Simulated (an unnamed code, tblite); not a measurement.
# SrCd$_{2}$Se$_{3}$ with GFN2-xTB from a Python script

These are simulated results from tblite 0.8.0, not measurements. The cell was built from a prototype and was relaxed with r2SCAN in plane waves (unnamed code). It may be hypothetical. All runs are without spin polarisation.

It is tetragonal, I4/mmm (No. 139); conventional cell a = 4.223 Å, c = 17.310 Å, 25.72 Å³ an atom. Sr is surrounded by 6 Se at 2.99–3.03 Å; Se is surrounded by 5 Cd at 2.72–2.99 Å and 1 Sr at 3.03 Å; Cd is surrounded by 6 Se at 2.72–2.99 Å; Se is surrounded by 2 Cd at 2.91 Å and 4 Sr at 2.99 Å.

tblite solves periodic systems at the zone centre alone, so the script builds a cluster of 2×2×1 conventional cells (48 atoms), which folds in a coarse mesh of k points.

run.py reads:

```python
import json
from ase import Atoms
from ase.build import make_supercell
from ase.units import Bohr, GPa, Hartree
from tblite.interface import Calculator

atoms = Atoms(['Sr', 'Se', 'Cd', 'Se', 'Cd', 'Se'],
              cell=[[-2.11146335, 2.11146335, 8.65494072], [2.11146335, -2.11146335, 8.65494072], [2.11146335, 2.11146335, -8.65494072]],
              scaled_positions=[[0.0, 0.0, 0.0], [0.825069939, 0.825069939, 0.0], [0.33179864, 0.33179864, 0.0], [0.174930061, 0.174930061, 0.0], [0.66820136, 0.66820136, 0.0], [0.5, 0.5, 0.0]],
              pbc=True)
cluster = make_supercell(atoms, [[0, 2, 2], [2, 0, 2], [1, 1, 0]])
calc = Calculator('GFN2-xTB', cluster.numbers, cluster.positions / Bohr, lattice=cluster.cell[:] / Bohr, periodic=cluster.pbc)
calc.set('temperature', 0.02 / Hartree)
calc.set('max-iter', 150)
res = calc.singlepoint()
levels = res.get('orbital-energies') * Hartree
nv = round(res.get('orbital-occupations').sum() / 2)
cells = len(cluster) // len(atoms)
out = {'energy_per_cell': res.get('energy') * Hartree / cells, 'homo': levels[nv - 1], 'lumo': levels[nv],
       'stress': (-res.get('virial') * Hartree / cluster.get_volume() / GPa).tolist(), 'charges': res.get('charges')[:len(atoms)].tolist(), 'electrons': 2 * nv / cells}
json.dump(out, open('results.json', 'w'))
for key, value in out.items():
    print(key, value)
```

Command: `python run.py`.

What it printed:

```
------------------------------------------------------------
  cycle        total energy    energy error   density error
------------------------------------------------------------
      1     -83.29023956717  -8.3430397E+01   7.5712392E-01
      2     -85.01002023606  -1.7197807E+00   1.9517900E+00
      3     -91.51637784198  -6.5063576E+00   5.3037562E-01
      4     -91.00070231209   5.1567553E-01   2.9489075E-01
      5     -91.98023764959  -9.7953534E-01   2.9467846E-01
      6     -92.09244840414  -1.1221075E-01   1.3482915E-01
      7     -92.18969100304  -9.7242599E-02   1.8482624E-02
      8     -91.98398460440   2.0570640E-01   8.3087301E-02
      9     -92.01734812000  -3.3363516E-02   7.8830084E-02
     10     -92.16915670374  -1.5180858E-01   3.5146700E-02
     11     -92.18802255387  -1.8865850E-02   3.4796764E-02
     12     -92.19357740446  -5.5548506E-03   4.5837633E-02
     13     -92.18612484218   7.4525623E-03   4.5639090E-02
     14     -92.18638443765  -2.5959546E-04   3.7403357E-02
     15     -92.18846675554  -2.0823179E-03   2.7534291E-02
     16     -92.18889434204  -4.2758650E-04   1.3223314E-02
     17     -92.18680479514   2.0895469E-03   1.0244486E-02
     18     -92.18617466635   6.3012879E-04   1.2208448E-02
     19     -92.18628888213  -1.1421577E-04   1.2026014E-02
     20     -92.19052481351  -4.2359314E-03   9.2178816E-03
     21     -92.19244875516  -1.9239416E-03   8.9777594E-03
     22     -92.19441482705  -1.9660719E-03   1.1913792E-02
     23     -92.19487372256  -4.5889552E-04   1.0324539E-02
     24     -92.19507738239  -2.0365983E-04   7.0993973E-03
     25     -92.19578883900  -7.1145661E-04   4.5567076E-03
     26     -92.19575949595   2.9343050E-05   8.3490056E-03
     27     -92.19554032325   2.1917270E-04   8.9174512E-03
     28     -92.19542951683   1.1080642E-04   7.5136615E-03
     29     -92.19587333665  -4.4381982E-04   9.9521241E-04
     30     -92.19592657895  -5.3242299E-05   9.4185933E-04
     31     -92.19592728018  -7.0123777E-07   8.6040351E-04
     32     -92.19593564256  -8.3623779E-06   5.6603506E-04
     33     -92.19593838096  -2.7383944E-06   4.6816239E-04
     34     -92.19594153737  -3.1564164E-06   3.9323433E-04
     35     -92.19594531285  -3.7754755E-06   3.6114199E-04
     36     -92.19594831792  -3.0050747E-06   3.4653502E-04
     37     -92.19594882595  -5.0802633E-07   3.2562105E-04
     38     -92.19594928780  -4.6185320E-07   3.1267942E-04
     39     -92.19595057672  -1.2889126E-06   2.8634838E-04
     40     -92.19595225812  -1.6814017E-06   2.4123583E-04
     41     -92.19595054179   1.7163253E-06   2.8117747E-04
     42     -92.19595049813   4.3658204E-08   3.2581083E-04
     43     -92.19594421741   6.2807203E-06   3.3634106E-04
     44     -92.19594453900  -3.2158789E-07   3.3425561E-04
     45     -92.19594426123   2.7777456E-07   3.3549694E-04
     46     -92.19594412558   1.3564872E-07   3.3681630E-04
     47     -92.19594410892   1.6654354E-08   3.3695699E-04
     48     -92.19594568837  -1.5794426E-06   3.3819550E-04
     49     -92.19595206115  -6.3727848E-06   2.6618858E-04
     50     -92.19595416845  -2.1073037E-06   2.0003485E-04
     51     -92.19595376797   4.0048458E-07   1.6656095E-04
     52     -92.19595348845   2.7952362E-07   1.4044426E-04
     53     -92.19595379300  -3.0455412E-07   1.2681278E-04
     54     -92.19595369961   9.3390071E-08   1.3391831E-04
     55     -92.19595360279   9.6818809E-08   1.4588023E-04
     56     -92.19595384866  -2.4586562E-07   1.1905361E-04
     57     -92.19595423102  -3.8236155E-07   3.7266127E-05
     58     -92.19595429393  -6.2915092E-08   1.5060351E-05
------------------------------------------------------------

energy_per_cell -313.59746277214475
homo -10.867355157415671
lumo -10.782573856221441
stress [[3.531759328210688, 2.7290425490191762e-08, 4.843383260951065e-08], [2.729042552756559e-08, 3.531759328215186, 5.0984224509620225e-08], [4.8433832616174344e-08, 5.09842245083776e-08, -2.172114571094343]]
charges [0.8437321637695108, -0.4491514783147967, 0.3535340596412677, -0.4490449272447208, 0.3535269068823348, -0.6526106350704556]
electrons 24.0
```

The cycle table is in hartree for the whole cluster, and the lines after it are in eV (the energy for one cell). The printed stress is in GPa and positive in compression, and the pressure is its mean diagonal.

GFN2-xTB gives a gap of 0.08 eV. On the same cell, plane-wave PBE (unnamed code, 8×8×8 k points and the special points) gives a gap of 0.09 eV and r2SCAN a gap of 0.64 eV; on shared hosts these took about 39 and 72 core-seconds on the 6-atom cell. Semilocal gaps usually lie below measured ones.

The same script was run on cells scaled at fixed shape and fractional coordinates:

| volume (Å³/atom) | energy (meV/atom) | pressure (GPa, positive in compression) | gap (eV) |
| --- | --- | --- | --- |
| 22.64 | 75.3 | 6.81 | 0.46 |
| 24.18 | 25.1 | 3.67 | 0.21 |
| 25.72 | 0.0 | 1.63 | 0.08 |
| 27.27 | -29.8 | 0.08 | 0.04 |
| 28.81 | -23.6 | -1.18 | 0.01 |

The pressure crosses zero near 27.4 Å³/atom, but the curve is too rough for a fit. Between some volumes the energy jumps against the pressure, likely to another self-consistent state.

xTB was fitted mostly to molecules, and a small cluster samples few k points, so gaps, pressures and kinks along a curve can be far from a solid's.

The runs are scalar-relativistic, without spin-orbit coupling.
